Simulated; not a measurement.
C started at a second open point in 4H-SiC, 193 atoms, charge −2

All numbers come from an electronic-structure code (PAW, plane waves, no spin–orbit coupling) at the single k point (¼, ¼, ¼) without its symmetry partners. The atoms were relaxed with PBEsol in a fixed cell; other functionals are single points on those atoms unless said otherwise. The valence top and gap of the host come from its small cell on a dense mesh, with the band extrema sought between the mesh points, lined up by the mean potential, PBEsol gap 2.12 eV, HSE06 gap 3.14 eV. The charge correction uses an assumed dielectric constant of 9.7.

Cell: a = 12.312 Å, b = 15.994 Å, c = 10.076 Å, α = 90.00°, β = 90.00°, γ = 90.00°.

Nearest atoms after relaxation, from the placed atom (for vacancies from the middle of the vacant sites): C at 1.47 Å, Si at 1.79 Å, Si at 1.81 Å, Si at 1.86 Å, C at 2.72 Å, C at 2.78 Å, C at 2.79 Å, Si at 2.84 Å.

Chemical potentials μ are those of reference phases of the elements at zero temperature by the same functional (the usual solids, diamond for C, grey Sn, and the molecules H2, N2, O2, F2, Cl2, Br2 and S8).

```tsv
functional	E(defect) − E(host) − Σ nμ + q·E_VBM (eV)	monopole (eV)	alignment (eV)	formation energy at E_F = VBM (eV)	moment (μB)	wall time, shared host
PBEsol	9.72	0.63	-0.08	10.27	0 (no spin)	43 s on NVIDIA GB300 (relaxation)
HSE06	11.43	0.63	-0.05	12.01	0 (no spin)	2 min on NVIDIA GB300
```

HSE06 one-electron levels near the gap (the ten most localised at most), from the host's valence top, not corrected for the charge's images:

| level (eV) | spin | filling | atoms sharing it | element of the atom with most weight |
| --- | --- | --- | --- | --- |
| -0.29 | both | 2.00 | 63.0 | spread |
| -0.11 | both | 2.00 | 93.8 | spread |
| -0.08 | both | 2.00 | 60.9 | spread |
| 0.29 | both | 2.00 | 13.8 | C |
| 1.26 | both | 2.00 | 9.8 | C |
| 1.97 | both | 2.00 | 8.0 | C |

All elements are taken at their own reference at once; growth conditions shift these energies, within the limits that competing phases set.

One k point and a cell of this size can leave errors of several tenths of an eV in such numbers.
